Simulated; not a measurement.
Step by step: GaAs, relaxation of cell and atoms

Computed with an electronic-structure code, DFT, PBE, PAW with the program's default frozen-core files, scalar-relativistic.

Command: `dft run input.yaml --threads 1 --pin off --max-ram 3072MiB --backend cpu --events-out ev --progress --plain --runs-dir out` The run took 49 s on 1 thread of Intel(R) Xeon(R) Platinum 8259CL CPU @ 2.50GHz (Skylake/Cascade Lake), with other jobs on the host, peak memory 0.46 GiB.

```yaml
crystal:
  lattice:
    - [4.102322322, 0.0, 0.0]
    - [-2.051161161, 3.5527153454, 0.0]
    - [0.0, 0.0, 6.6867853849]
  atoms:
    - { symbol: Ga, position: [0.3333333333, 0.6666666667, 0.0] }
    - { symbol: Ga, position: [0.6666666667, 0.3333333333, 0.5] }
    - { symbol: As, position: [0.3333333333, 0.6666666667, 0.376] }
    - { symbol: As, position: [0.6666666667, 0.3333333333, 0.876] }
kpoints:
  mp_grid: { grid: [9, 9, 5] }
scf:
  occupations: { method: fermi_dirac, width: 0.05 }
hamiltonian:
  xc: pbe
  pseudopotentials: { kind: paw }
output:
  forces: true
  stress: true
relax:
  f_tol: 0.005
  max_steps: 80
  cell: {}
```

The cell is built from the wurtzite type as a first guess.

The cutoff is 420 eV; energies and pressures of the walk include the program's estimate of the Pulay term.

Each frame lists the cell vectors (Å), then Cartesian positions (Å) and forces (eV/Å). Free energies count from the first step, -17279.6559 eV.

The walk took 5 evaluations in all; steps that aren't listed are left out.

Step 1: E = 0.0 meV, P = -1.53 GPa

```
cell 4.1023 0.0000 0.0000 -2.0512 3.5527 0.0000 0.0000 0.0000 6.6868
Ga    0.0000    2.3685    0.0000     0.000   0.000   0.027
Ga    2.0512    1.1842    3.3434     0.000   0.000   0.027
As    0.0000    2.3685    2.5142     0.000   0.000  -0.027
As    2.0512    1.1842    5.8576     0.000   0.000  -0.027
```

Step 2: E = -14.9 meV, P = -0.21 GPa

```
cell 4.0468 0.0000 0.0000 -2.0234 3.5046 0.0000 0.0000 0.0000 6.7074
Ga    0.0000    2.3364    0.0121     0.000   0.000  -0.058
Ga    2.0234    1.1682    3.3658     0.000   0.000  -0.058
As    0.0000    2.3364    2.5099     0.000   0.000   0.058
As    2.0234    1.1682    5.8636     0.000   0.000   0.058
```

Step 3: E = -16.2 meV, P = 0.02 GPa

```
cell 4.0500 0.0000 0.0000 -2.0250 3.5074 0.0000 0.0000 0.0000 6.6725
Ga    0.0000    2.3383    0.0065     0.000   0.000  -0.006
Ga    2.0250    1.1691    3.3428     0.000   0.000  -0.006
As    0.0000    2.3383    2.5023     0.000   0.000   0.006
As    2.0250    1.1691    5.8386     0.000   0.000   0.006
```

(1) How does the relaxation end?

Results:

(1) It converges, with a = 4.050 Å, b = 4.050 Å, c = 6.675 Å, α = 90.00°, β = 90.00°, γ = 120.00° (conventional cell, space group P6_3mc). The last solve (on a basis chosen afresh for the final cell, so its energy is not quite comparable) gives E = -15.7 meV, P = 0.00 GPa:
```
cell 4.0499 0.0000 0.0000 -2.0249 3.5073 0.0000 0.0000 0.0000 6.6748
Ga    0.0000    2.3382    0.0064     0.000   0.000  -0.001
Ga    2.0249    1.1691    3.3438     0.000   0.000  -0.001
As    0.0000    2.3382    2.5034     0.000   0.000   0.001
As    2.0249    1.1691    5.8408     0.000   0.000   0.001
```
